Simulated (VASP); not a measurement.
Crystal: TiSi.

```
CELL_PARAMETERS angstrom
2.31467 -3.32534 0.00000
2.31467 3.32534 0.00000
0.00000 0.00000 2.16428
ATOMIC_POSITIONS crystal
Ti 0.50000 0.50000 0.00000
Si 0.00000 0.00000 0.00000
```

The cell was built by a generator and needn't be a form met in nature.

```yaml
Program: VASP 6.6.1
Task: relaxation of cell and atoms
Functional: PBE
Potentials_or_basis: VASP PAW PBE potentials, release 64 (Ti_sv, Si)
Cutoff: 520 eV
k_mesh: 6 × 6 × 9
Occupations: gaussian, width 0.15 eV
Spin: no spin polarisation
```

At the start: pressure 25.9 GPa; volume 16.66 Å³/atom.

Problem. How do energy, volume and symmetry change on relaxing?

Solution. Over 14 steps the energy falls by 1062.4 meV/atom and the volume is 17.78 Å³/atom (+6.8 %); space group P4/mmm (No. 123, to 0.05 Å).

The path:
```csv
step,energy change (eV),largest force (eV/Å),pressure (GPa),volume (Å³)
1,0.0000,0.0000,25.87,33.32
2,-0.8091,0.0000,-15.11,46.84
3,-1.0904,0.0000,-6.96,40.90
4,-1.7051,0.0000,-5.44,37.52
5,4.0797,0.0000,103.22,25.85
6,-1.6170,0.0000,-4.57,36.49
7,-1.7253,0.0000,15.41,31.39
8,-2.0510,0.0000,1.57,34.41
9,-2.0768,0.0000,4.01,33.79
10,-2.1185,0.0000,0.61,35.39
11,-2.1191,0.0000,1.46,35.21
12,-2.1217,0.0000,-0.01,36.10
13,-2.1251,0.0000,-1.04,35.69
14,-2.1248,0.0000,0.07,35.57
```

Final structure:
```yaml
crystal:
  lattice:
    - [2.52790, -2.51855, 0.00000]
    - [2.52790, 2.51855, 0.00000]
    - [0.00000, 0.00000, 2.79319]
  atoms:
    - { symbol: Ti, position: [0.50000, 0.50000, 0.00000] }
    - { symbol: Si, position: [0.00000, 0.00000, 0.00000] }
```

Cost: the PBE cell relaxation behind this (2 atoms in its input) needed 2.2 min (wall time) on one MPI rank of AMD EPYC 9R45 (Zen 5). Launch command: `mpirun -np 1 vasp_std > vasp.out`. The host was shared, so the time is rough.
